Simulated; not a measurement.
Method: DFT PBE, scalar-relativistic, plane waves, PAW. All cells share a 420 eV cutoff and Γ-centred k meshes spaced at most about 0.3 Å⁻¹ (2π included). No spin polarisation.

These are static total energies at zero pressure.

Two relaxed structures of SiGe₂:

A.

```cif
data_structure
_symmetry_space_group_name_H-M 'I4_1/amd:1'
_symmetry_Int_Tables_number 141
_cell_length_a 3.9950
_cell_length_b 3.9950
_cell_length_c 16.9507
_cell_angle_alpha 90.000
_cell_angle_beta 90.000
_cell_angle_gamma 90.000
_cell_volume 270.53
loop_
_atom_site_label
_atom_site_type_symbol
_atom_site_symmetry_multiplicity
_atom_site_Wyckoff_symbol
_atom_site_fract_x
_atom_site_fract_y
_atom_site_fract_z
_atom_site_occupancy
Si1 Si 4 a 0.00000 0.50000 0.25000 1
Ge1 Ge 8 e 0.00000 0.00000 0.33175 1
```

B.

```cif
data_structure
_symmetry_space_group_name_H-M 'Imma'
_symmetry_Int_Tables_number 74
_cell_length_a 3.9943
_cell_length_b 11.9918
_cell_length_c 5.6549
_cell_angle_alpha 90.000
_cell_angle_beta 90.000
_cell_angle_gamma 90.000
_cell_volume 270.86
loop_
_atom_site_label
_atom_site_type_symbol
_atom_site_symmetry_multiplicity
_atom_site_Wyckoff_symbol
_atom_site_fract_x
_atom_site_fract_y
_atom_site_fract_z
_atom_site_occupancy
Si1 Si 4 e 0.50000 0.25000 0.63297 1
Ge1 Ge 8 h 0.00000 0.41332 0.12076 1
```

Question: Which placement of the atoms is lower in energy, and by how much?

Answer: B is lower, by 5 meV/atom. The two share one framework of sites and differ in which element sits where. A has Si and Ge ordered on diamond sites, space group I4_1/amd (No. 141), 22.5 Å³/atom and a gap of 0.51 eV on its mesh; B has Si and Ge ordered on diamond sites, space group Imma (No. 74), 22.6 Å³/atom and a gap of 0.41 eV. Counting Ge atoms around Si (those within 1.25 times the shortest such distance or 1.15 times the sum of covalent radii, 1.27 where that leaves under three), A has Si 4 and B has Si 2. Both come from invented guesses.

Kohn–Sham gaps at this level usually fall short of measured ones. Cells relaxed within their symmetry can be saddle points.
